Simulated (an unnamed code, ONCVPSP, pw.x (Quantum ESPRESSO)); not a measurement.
**pw.x on fcc W: one setting changed**

Potential: optimised norm-conserving Vanderbilt (ONCV), ONCVPSP 4.0.1.1 (patched build), PBEsol; core [Kr] 4d10 4f14, reference 5s2 5p6 5d4.5 6s1.5; waves: 5s+6s: rc 1.90 bohr, ncon 4, nbas 7, qcut 5.9 1/bohr, 2 projectors; 5p: rc 2.44 bohr, ncon 4, nbas 7, qcut 8.8 1/bohr, 2 projectors, debl 0.6 Ha; 5d: rc 2.05 bohr, ncon 5, nbas 10, qcut 7.5 1/bohr, 2 projectors, debl 1.9 Ha; local part: polynomial inside 1.10 bohr (lpopt 4, dvloc0 2 Ha); core correction: Teter function fitted to the true core (icmod 2), fcfact 0.65. In the p channel the program set the typed energies aside and used -1.554, 0.250 Ha.

The reference run (k-mesh 14³, cutoffs 50/200 Ry, Fermi–Dirac 0.01 Ry, mixing_beta 0.4, conv_thr 1e-9, no spin) gives -3.07 GPa at 15.995 Å³/atom, where all-electron LAPW gives 0.14 GPa. This run, with its own iteration cap, changes conv_thr to 1.0, a wrong or extreme entry chosen on purpose.

```
&control
  calculation='scf', prefix='x', pseudo_dir='./', outdir='./tmp', tstress=.true., disk_io='none'
/
&system
  ibrav=0, nat=1, ntyp=1, ecutwfc=50, ecutrho=200, nbnd=15,
  occupations='smearing', smearing='fd', degauss=0.01
/
&electrons
  conv_thr=1, mixing_beta=0.4, electron_maxstep=70
/
ATOMIC_SPECIES
W 1.0 W.UPF
CELL_PARAMETERS angstrom
  0.00000000 1.99979164 1.99979164
  1.99979164 0.00000000 1.99979164
  1.99979164 1.99979164 0.00000000
ATOMIC_POSITIONS crystal
W 0.0000 0.0000 0.0000
K_POINTS automatic
14 14 14 0 0 0
```

```bash
pw.x < W.scf.in > W.scf.out
```

Question: How does the run end?

Answer: It converges in 1 iterations; the free energy moves by +255.1 meV/atom and the pressure by -110.68 GPa. The result is not a property of the crystal.

```
Message from routine setup:
     using ibrav=0 with symmetry is DISCOURAGED, use correct ibrav instead
     lattice parameter (alat)  =       5.3444  a.u.
     unit-cell volume          =     107.9396 (a.u.)^3
     number of electrons       =        14.00
     number of Kohn-Sham states=           15
     kinetic-energy cutoff     =      50.0000  Ry
     charge density cutoff     =     200.0000  Ry
     scf convergence threshold =      1.0E+00
     Exchange-correlation= PBESOL
     number of k points=   104  Fermi-Dirac smearing, width (Ry)=  0.0100
     iteration #  1     ecut=    50.00 Ry     beta= 0.40
     the Fermi energy is    21.9768 ev
!    total energy              =    -163.56835010 Ry
     estimated scf accuracy    <       0.06964164 Ry
     smearing contrib. (-TS)   =      -0.00479337 Ry
     The total energy is F=E-TS. E is the sum of the following terms:
     one-electron contribution =     -16.72833279 Ry
     hartree contribution      =      16.43526766 Ry
     xc contribution           =     -44.37408315 Ry
     ewald contribution        =    -118.89640845 Ry
     convergence has been achieved in   1 iterations
          total   stress  (Ry/bohr**3)                   (kbar)     P=    -1137.43
     Message from routine punch:
     Nothing written, as per user request (disk_io='none')
```

The run took about 3.8 s on one core of a shared host (Neoverse-V1, 32 threads, 247 GiB, load 30).

Quantum ESPRESSO was version 7.5.
